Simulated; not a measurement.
Four antifluorite compounds that share partners, relaxed with r2SCAN in a PAW code; the fourth is withheld. Spin-unpolarised throughout; all numbers are computed.

| solid | a (Å) |
| --- | --- |
| Rb₂S | 7.769 |
| Rb₂O | 6.749 |
| Li₂S | 5.691 |

If bond lengths are sums of radii, what lattice constant follows for Li₂O?
a(Li₂O) ≈ a(Rb₂O) + a(Li₂S) − a(Rb₂S) = 6.749 + 5.691 − 7.769 = 4.671 Å. The relaxed cell has 4.573 Å, -2.1 % from the sum: fixed radii fail here.

How much does a change of partner add, in either pair?
Rb₂S → Rb₂O: -1.020 Å, and Li₂S → Li₂O: -1.118 Å; Rb₂S → Li₂S: -2.078 Å, and Rb₂O → Li₂O: -2.176 Å. Fixed radii would make each pair equal; they differ by 0.098 Å.

Timing: 16 timed runs behind this needed 0.42 to 34 s of wall time each (median 2.7 s), on 2 to 4 threads of various Arm Neoverse and Intel Xeon processors (where recorded). Some shared hosts; development build.
